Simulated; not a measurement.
Level of theory: DFT PBE, scalar-relativistic, plane waves, PAW. Settings: cutoff 420 eV, Γ-centred meshes spaced at most about 0.3 Å⁻¹, and about 0.25 Å⁻¹ or finer for metals (2π included), Gaussian smearing. No spin polarisation.

Energies over the elements count from the elements' standard structures at the same level (Cl₂ as a molecule), with no fitted energy shifts.

These are static total energies at zero pressure. Larger cells and other orderings weren't all tried, so the list isn't exhaustive. Weakly bound directions are ill-defined at this level, which has no dispersion term.

A search for Al2Cl gave 10 distinct relaxed structures. Coordination counts Cl atoms around Al (those within 1.25 times the shortest such distance or 1.15 times the sum of covalent radii; the shortest distance is added where it is long for a bond). Cells relaxed within their symmetry can be saddle points.

Problem. Which structure of Al2Cl came out lowest?

Solution. The one with space group P4/nmm (No. 129), reached from: Ta2Se type (P4/nmm). It has a = 3.069 Å, c = 12.795 Å, 20.1 Å³/atom, no gap on the mesh. Around Al on its first site lie 4 Cl at 2.69 Å, 4 Al at 2.88 Å, 4 Al at 3.07 Å and 1 Al at 3.77 Å; around Al on its second site lie 8 Al at 2.87–2.88 Å, 4 Al at 3.07 Å, 1 Cl at 3.48 Å and 1 Al at 3.77 Å; Cl has 4 Al at 2.69 Å, 4 Cl at 3.07 Å and 1 Al at 3.48 Å. Its energy over the elements is −0.29 eV/atom. A negative formation energy is needed for stability but isn't enough: competing phases decide. An observed structure of this formula, if there is one, may be missing.

```
Al Cl
1.0
     3.06894    0.00000    0.00000
     0.00000    3.06894    0.00000
     0.00000    0.00000   12.79481
Al Cl
4 2
Direct
  0.50000 0.00000 0.77891
  0.00000 0.50000 0.22109
  0.00000 0.50000 0.92638
  0.50000 0.00000 0.07362
  0.00000 0.50000 0.65416
  0.50000 0.00000 0.34584
```

Problem. How much higher is the P-3m1 structure with 18.5 Å³/atom and coordination Al 3 from 2.8 Å (reached from: Ag2F type (P-3m1))?

Solution. 150 meV/atom. It has the anti-cadmium iodide type. It has no gap on its mesh.

Problem. How much higher is the P4/mmm structure with 21.6 Å³/atom and coordination Al 4 from 3.0 Å (reached from: Ga2Cu type (P4/mmm))?

Solution. 0.42 eV/atom. It has no gap on its mesh.

Some candidate types were left out of the draw beforehand, so a known form may be missing.
